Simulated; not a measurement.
Kick test of a cell of BN

The structure comes from a generated guess, relaxed at this level; another structure or a mixture of phases may lie lower.

All numbers below come from an electronic-structure code, DFT PBE, scalar-relativistic, plane waves, PAW. Settings: cutoff 420 eV, Γ-centred mesh 12×12×1 on the computed 2-atom cell, Gaussian smearing of 0.02 eV; no spin polarisation.

The cell below (2 atoms, layer group p-6m2 (No. 78)) is relaxed within its symmetry. Only a and b repeat, and vacuum parts the sheet from its images along c.

```cif
data_structure
_symmetry_space_group_name_H-M 'P 1'
_symmetry_Int_Tables_number 1
_cell_length_a 2.5121
_cell_length_b 2.5121
_cell_length_c 23.9016
_cell_angle_alpha 90.000
_cell_angle_beta 90.000
_cell_angle_gamma 120.000
_cell_volume 130.62
loop_
_atom_site_label
_atom_site_type_symbol
_atom_site_fract_x
_atom_site_fract_y
_atom_site_fract_z
_atom_site_occupancy
B1 B 0.99404 0.99457 0.31379 1
N1 N 0.66071 0.32791 0.31379 1
```

For the test a repeat of it with 4 atoms (edges 5.02, 2.51 Å) was strained at random (σ = 1.5 % a component), the atoms were moved at random (σ = 0.15 Å), and all was relaxed again on a coarse 6×6×1 mesh (in the run’s order of axes) with 0.10 eV smearing, with no symmetry imposed.

Q: Is the structure stable against such a distortion?

A: It returns, within 1 meV/atom of the unmoved cell on that mesh and with the same symmetry when read at 0.1 Å. No instability shows in this cell; modes of other wave vectors, which need another repeat, aren't tested.

Wall-clock times, where recorded: PBE single point (4 atoms), 3.4 s; PBE cell relaxation (2 runs, 2 to 4 atoms), 21 to 25 s each. They ran on one thread of Intel Xeon 6975P-C (Granite Rapids). Launch command: `dft run input.yaml --threads 1 --pin off --max-ram 2048MiB --backend cpu --events-out ev --progress --plain --runs-dir out`. The times give a sense of scale, and aren't a controlled comparison. The hosts were shared, so the times are rough. The program was a development build.
